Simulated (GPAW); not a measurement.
A calculation with GPAW 26.7.0 of TiP (ASE script, structure typed inline):

run.py

```python
from ase import Atoms
from ase.dft.bandgap import bandgap
from ase.io import write
from ase.units import GPa
from gpaw import GPAW, PW

atoms = Atoms(['Ti', 'P'],
              cell=[[0.0, 2.7753, 2.7753],
                    [2.7753, 0.0, 2.7753],
                    [2.7753, 2.7753, 0.0]],
              scaled_positions=[[0.5, 0.5, 0.5],
                                [0.25, 0.25, 0.25]],
              pbc=True)

calc = GPAW(mode=PW(600),
            xc='PBE',
            kpts={'size': (8, 8, 8), 'gamma': True},
            occupations={'name': 'fermi-dirac', 'width': 0.05},
            nbands=19,
            convergence={'density': 1e-05, 'energy': 1e-05},
            maxiter=150,
            txt='gpaw.txt')
atoms.calc = calc
energy = atoms.get_potential_energy()
forces = atoms.get_forces()
stress = atoms.get_stress()
calc.write('gs.gpw')
write('result.traj', atoms)
print(f'Energy: {energy:.6f} eV')
print('Forces (eV/A):')
print(forces.round(4))
print('Stress (GPa):', (stress / GPa).round(3))
print('Fermi level:', round(calc.get_fermi_level(), 4), 'eV')
print(f'Gap: {bandgap(calc)[0]:.4f} eV, direct: {bandgap(calc, direct=True)[0]:.4f} eV')
```

Potentials or basis: GPAW PAW data sets (gpaw-data 1.2.1), pw.

Run with:

```console
$ OMP_NUM_THREADS=1 python run.py
```

The cell was built by a generator and needn't be a form met in nature.

Problem. Write the same calculation in another form: native input, structure from a POSCAR.

Solution. As run:

The input run.py:

```python
from ase.io import read
from gpaw import PW
from gpaw.dft import DFT

atoms = read('POSCAR')

dft = DFT(atoms,
          mode=PW(600),
          xc='PBE',
          kpts={'size': (8, 8, 8), 'gamma': True},
          occupations={'name': 'fermi-dirac', 'width': 0.05},
          nbands=19,
          convergence={'density': 1e-05, 'energy': 1e-05},
          maxiter=150,
          txt='gpaw.txt')
print(f'Energy: {dft.calculate_energy():.6f} eV')
print('Forces (eV/A):')
print(dft.calculate_forces().round(4))
print('Stress (eV/A^3):', dft.calculate_stress().round(6))
dft.write_gpw_file('gs.gpw')
```

File POSCAR:

```
TiP
1.0
    0.0000000000      2.7753000000      2.7753000000
    2.7753000000      0.0000000000      2.7753000000
    2.7753000000      2.7753000000      0.0000000000
Ti P
1 1
Direct
    0.5000000000      0.5000000000      0.5000000000
    0.2500000000      0.2500000000      0.2500000000
```

Potentials or basis: GPAW PAW data sets (gpaw-data 1.2.1), pw.

The run is started by

```console
$ OMP_NUM_THREADS=1 python run.py
```

Both were run:

|  | ASE script, structure typed inline | native input, structure from a POSCAR |
| --- | --- | --- |
| Pressure | -0.1 GPa | -0.1 GPa |
| Band gap on the k mesh | none (metal or under the smearing width) | none (metal or under the smearing width) |

Keys that steer only the numerical path or the files written may differ.

Run times: two timed runs behind this (PBE single point; inputs of 2 atoms) needed 20 s of wall time each, on one thread of Arm Neoverse V1. The hosts were shared, so the times are rough.
